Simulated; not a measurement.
The calculation used an electronic-structure code, DFT PBE, scalar-relativistic, plane waves, PAW. All cells share a 420 eV cutoff and Γ-centred k meshes spaced at most about 0.3 Å⁻¹ (about 0.25 or finer for metals, 2π included). Collinear spin in cells that started with moments and kept them past the coarse steps, no spin elsewhere.

These are static total energies at zero pressure. All come from trial cells, and lower structures may exist.

**Question.** Which of these relaxed structures of MgFeC6N6 is the lowest in energy?
1. Space group Fm-3m (No. 225), cubic, a = 10.701 Å. Around Mg lie 6 C at 2.29 Å; Fe is surrounded by 6 N at 1.89 Å; C has 1 N at 1.17 Å and 1 Mg at 2.29 Å; N is surrounded by 1 C at 1.17 Å and 1 Fe at 1.89 Å.
2. Space group Fm-3m (No. 225), cubic, a = 10.498 Å. Mg has 6 N at 2.17 Å; around Fe lie 6 C at 1.92 Å; C is surrounded by 1 N at 1.17 Å and 1 Fe at 1.92 Å; around N lie 1 C at 1.17 Å and 1 Mg at 2.17 Å.

**Answer.** 2. It has space group Fm-3m (No. 225); the next, 1, with space group Fm-3m (No. 225), lies 239 meV/atom higher. Largest moments: 2 1.5 μB, 1 1.5 μB. The shortest distance is 1.17 Å (C–N) in the lowest and 1.17 Å (C–N) in the next. Even the lowest lies +0.25 eV/atom against the elements.

In such compounds of Fe a zero gap at this level may well be an artefact, since no Hubbard U is applied. The magnetic state reached may not be the lowest. Cells relaxed within their symmetry can be saddle points. Some structure types and database cells were kept out of the candidates from the start, so a known form may be missing.

Timing: of two of the runs behind this (PBE cell relaxation; inputs of 14 atoms), the shorter took 62 s of wall time and the longer 95 s, on one thread of AMD EPYC 9R14 (Zen 4) or Intel Xeon 6975P-C (Granite Rapids). Launch command: `dft run input.yaml --threads 1 --pin off --max-ram 2560MiB --backend cpu --events-out ev --progress --plain --runs-dir out`. The hosts were shared with other jobs. The program was a development build.
